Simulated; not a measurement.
An input:

```yaml
crystal:
  lattice:
    - [-1.9562289345, 1.9560977852, 1.3419186738]
    - [1.9560977852, -1.9562289345, 1.3419186738]
    - [3.1871437042, 3.1871437042, -1.342158874]
  atoms:
    - { symbol: Mo, position: [0.9999784106, 2.15894e-05, 1.0] }
    - { symbol: Mo, position: [0.7500215894, 0.2499784106, 0.5] }
hamiltonian:
  xc: blyp
  pseudopotentials:
    kind: paw
    paw:
      Mo: "pseudopotentials/Mo.paw"
basis:
  ecutwfc: 420
  fft_grid_basis: typed
kpoints:
  mp_grid: { grid: [22, 22, 12], shift: [0, 0, 0] }
magnetization:
  spin_polarized: false
scf:
  occupations: { method: fermi_dirac, width: 0.1 }
```

Terminal output

```
Engine: dft, x86_64-unknown-linux-gnu
Pseudopotentials: kind: paw
Pseudopotential: Mo, paw, valence charge 14, recommended cutoff 420 eV (normal) 
Functional definition: BLYP
  parameter beta = 0.0042
  parameter a = 0.04918
  parameter b = 0.132
  parameter c = 0.2533
  parameter d = 0.349
  exchange = b88_x(beta = beta)
  correlation = lyp_c(a = a, b = b, c = c, d = d)
Crystal: 2 atoms, lattice volume = 33.464 Å³
Basis set: ecut = 420 eV, 635 PW (Γ), exchange–correlation on 48×48×64 points (8 copies of the dense FFT grid, shifted against one another)
Bands: 18, of which v1, the nominal top of the filled ones, is band 14 counted from 1 (13 counted from 0)
Symmetry: 4 space group operations
Space group: C2/c (ITA 15), of the structure as read, at distance tolerance 3.2e-5 Å
k-points: 1531 of 5808
Non-local potential: Mo, projectors of the file, l = 0: 3, l = 1: 2, l = 2: 2, l = 3: 1
PAW form: soft (Blöchl's): semilocal exchange-correlation on the pseudo side does not see the compensation charge
PAW frozen core: Mo, regenerated for the run's functional, and the local potential with it (the file was generated under x = pbe(κ = 0.804, μ = 0.2195149727645171), c = pbe(β = 0.06672455060314922))
PAW one-centre angular grid: Mo, 590 points (default); XC on 64 Gauss nodes
Initial density: superposition of atomic densities (neutral atoms: chi_scale 0, normalization atom), corrected by the library's trained network
Initial wavefunctions: pseudopotential atomic-orbital guess
Functional: x = b88, c = lyp
SCF iter   1: F=—  HF=-9937.799507 eV  |F-HF|=—  |Δ(HF+E_count)|=         —  Δρ=1.21e-2  dr2=5.31e-2  ethr=1.77e-3  ⟨swp⟩=5.0  Hψ=287671  notcnv=0  defer=97
automatic band count: the SCF goes on with 22 bands, as 18 were too few: the levels above may hold too much charge
SCF iter   2: F=—  HF=-9937.788888 eV  |F-HF|=—  |Δ(HF+E_count)|=   1.06e-2  Δρ=7.31e-3  dr2=1.95e-2  ethr=1.90e-4  ⟨swp⟩=1.0  Hψ=45933  notcnv=0  defer=95
SCF iter   3: F=—  HF=-9937.783896 eV  |F-HF|=—  |Δ(HF+E_count)|=   4.99e-3  Δρ=6.52e-4  dr2=1.07e-4  ethr=6.96e-5  ⟨swp⟩=2.3  Hψ=45829  notcnv=0  defer=95
SCF iter   4: F=—  HF=-9937.783888 eV  |F-HF|=—  |Δ(HF+E_count)|=   8.39e-6  Δρ=7.17e-5  dr2=6.30e-7  ethr=3.83e-7  ⟨swp⟩=2.1  Hψ=45818  notcnv=0  defer=95
SCF iter   5: F=—  HF=-9937.783886 eV  |F-HF|=—  |Δ(HF+E_count)|=   1.97e-6  Δρ=1.75e-5  dr2=6.02e-8  ethr=2.25e-9  ⟨swp⟩=2.0  Hψ=55304  notcnv=0  defer=95
SCF iter   6: F=-9937.783886 eV  HF=-9937.783886 eV  |F-HF|=8.37e-10  |Δ(HF+E_count)|=   1.57e-9  Δρ=3.42e-6  dr2=1.58e-9  ethr=2.15e-10  ⟨swp⟩=1.0  Hψ=94416  notcnv=0
SCF 1 converged in 6 iterations: F = -9937.783886 eV  dr2 = 1.58e-9
SCF converged after 6 iterations
Free energy (F): -9937.783886 eV
Harris-Foulkes:  -9937.783886 eV  (|F-HF|=8.37e-10)
Internal energy: -9937.731379 eV  (E = F + TS)
E sigma→0 (E₀):  -9937.757632 eV
Entropy (-TS):   -0.052507 eV (-26.253 meV/atom)
Fermi energy:    19.825440 eV
--- Per-component energies (eV) ---
  E_band       = -137.310839
  E_kinetic    = 881.000161
  E_local      = -1691.685136  (includes V_loc(G=0)·N_el)
  E_nonlocal   = 286.980161
  E_hartree    = 560.836052
  E_xc         = -359.547422
  E_vxc        = -447.927236  (∫ρ·V_xc dr)
  E_paw        = -6435.790322  (= ΣΔE_a)
  E_vpaw       = -287.351970  (= ΣTr[D̂ρ^β])
  E_aug_tail   = 0.000069  (compensation charges beyond the density's cutoff)
  E_ewald      = -3179.701841
  E_core_change = 0.176900  (= ΣΔE_core)
  E_smearing   = -0.052507  (= −TS)
  E_closure    = 0.000000  (closes the sum)
  Σ components = -9937.783886   (vs F -9937.783886, Δ=0.00e0)
```

The run behind this (2 atoms in its input) took 59 s of wall time on 2 threads (processor not recorded). The program was a development build.
